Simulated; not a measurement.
ZnCdSe2, ordered on the wurtzite lattice (P3m1) with 4 atoms a cell was put through the program (plane waves). The cell was relaxed beforehand with r2SCAN.

Structure:
```
Zn Cd Se
1.0
     4.15434    0.00000    0.00000
    -2.07717    3.59777    0.00000
     0.00000    0.00000    6.88218
Zn Cd Se
1 1 2
Direct
  0.33333 0.66667 0.99887
  0.66667 0.33333 0.50586
  0.33333 0.66667 0.35492
  0.66667 0.33333 0.89034
```

The output, standing remarks left out:
```
scf.n_extra_bands = 5 over 32 filled bands (N_el = 64.0): the run solves 37 bands
Pseudopotential: Zn, paw, valence charge 12, recommended cutoff 500 eV (meta_gga)
Pseudopotential: Cd, paw, valence charge 20, recommended cutoff 500 eV (meta_gga)
Pseudopotential: Se, paw, valence charge 16, recommended cutoff 500 eV (meta_gga)
Functional definition: r2SCAN
Crystal: 4 atoms, lattice volume = 102.864 Å³
Basis set: ecut = 500 eV, 2599 PW (Γ)
Bands: 37, of which v1, the nominal top of the filled ones, is band 32 counted from 1 (31 counted from 0)
Symmetry: 6 space group operations
Space group: P3m1 (ITA 156)
k-points: 69 of 576 (time reversal used)
preconditioner: auto → Resta (q_TF=auto, 2.521 Å⁻¹)  ε∞=4.6  [insulator: Δε(μ)=1.220 eV  ℏωp=22.0 eV]
Free energy (F): -22553.215661 eV
Fermi energy:    6.818094 eV
--- Per-component energies (eV) ---
  E_band       = -1334.997761
  E_kinetic    = 873.558480
  E_local      = -10872.736856
  E_nonlocal   = -537.246227
  E_hartree    = 5120.575406
  E_xc         = -488.549035
  E_vxc        = -510.487679
  E_paw        = -9807.453081
  E_vpaw       = -559.815193
  E_vtau       = 30.559409
  E_ewald      = -6837.086943
  E_core_change = -4.276930
--- Forces (eV/Å), atoms counted from 1 ---
  atom   1  Zn      0.00000      0.00000      0.00328
  atom   2  Cd      0.00000      0.00000      0.00245
  atom   3  Se      0.00000      0.00000    -0.00320
  atom   4  Se      0.00000      0.00000    -0.00256
--- Stress (GPa, compression-positive) ---
       -0.028544       0.000000       0.000000
        0.000000      -0.028544       0.000000
        0.000000       0.000000      -0.005402
  P = ⅓ Tr σ = -0.0208 GPa (-0.208 kbar)
--- Band table (eV; the first three rows and the last of 69) ---
  k-point 0: bands = […, 1.8975, 5.8362, 5.8362, 6.5668, 6.8181, 6.8181, 8.0548, 9.6048, 12.9760, 12.9760, …]
  k-point 1: bands = […, 2.5047, 5.4215, 5.9233, 5.9233, 6.7102, 6.7102, 8.9541, 9.8051, 12.7284, 13.0521, …]
  k-point 2: bands = […, 3.7388, 3.9355, 6.0431, 6.0431, 6.5700, 6.5700, 9.3820, 10.2047, 12.4654, 13.1783, …]
  k-point 68: bands = […, 2.0496, 2.6210, 3.7950, 4.3269, 5.3936, 5.5543, 10.8016, 10.9842, 12.5817, 13.2207, …]
```

The file bands.tsv (bands near the Fermi energy, numbered from 0, rounded):
```tsv
# k_distance	band_27	band_28	band_29	band_30	band_31	band_32	band_33	band_34	band_35
# fermi_ev = 6.818094
# [0, 0, 0] at k_distance = 0.000000
# [0.5, 0, 0] at k_distance = 0.873206
# [0.3333333333, 0.3333333333, 0] at k_distance = 1.377352
# [0, 0, 0.5] at k_distance = 2.484162
# [0.5, 0, 0.5] at k_distance = 3.357368
# [0.3333333333, 0.3333333333, 0.5] at k_distance = 3.861514
# levels_relative_to = fermi_ev
0.000	-0.982	-0.982	-0.251	0.000	0.000	1.237	2.787	6.158	6.158
0.873	-3.831	-3.025	-2.131	-1.624	-0.784	3.367	3.867	4.961	6.760
1.377	-3.783	-3.478	-2.223	-2.147	-1.866	4.187	5.310	5.480	7.275
2.484	-2.883	-0.775	-0.775	-0.248	-0.248	2.564	3.387	5.647	6.360
3.357	-4.338	-1.797	-1.714	-1.521	-1.221	3.018	3.342	4.766	5.541
3.862	-4.197	-3.023	-2.491	-1.425	-1.264	3.984	4.166	5.764	6.403
```
In order the rows are Γ, M, K, A, L, H.

Problem. Reconstruct the input.

Solution.
```yaml
crystal:
  # lattice and atoms as above
kpoints:
  mp_grid: { grid: [12, 12, 4] }
  band_path:
    path:
      - [0.0, 0.0, 0.0]
      - [0.5, 0.0, 0.0]
      - [0.3333333333, 0.3333333333, 0.0]
      - [0.0, 0.0, 0.5]
      - [0.5, 0.0, 0.5]
      - [0.3333333333, 0.3333333333, 0.5]
    npoints: 1
hamiltonian:
  xc: r2scan
scf:
  occupations: { method: fixed }
  n_extra_bands: 5
output:
  forces: true
  stress: true
  eigenvalues: true
```
The term E_vtau belongs to a meta-GGA, which reads the kinetic-energy density. A single point prints forces and stress when the output block asks for them. Keys that only write grids to files are left aside. This is the file that was run; thresholds and some counts can't be read off the log exactly.

Run as `dft run input.yaml --threads 2 --pin off --max-ram 2211MiB --backend cpu --events-out ev --progress --plain --runs-dir out`. Wall time 73 s on 2 threads of Arm Neoverse N1, with other jobs on the host; peak host memory 0.68 GiB.

(Calculated; spin-unpolarised; the phase may be known or hypothetical.)

Spin-orbit coupling is left out.
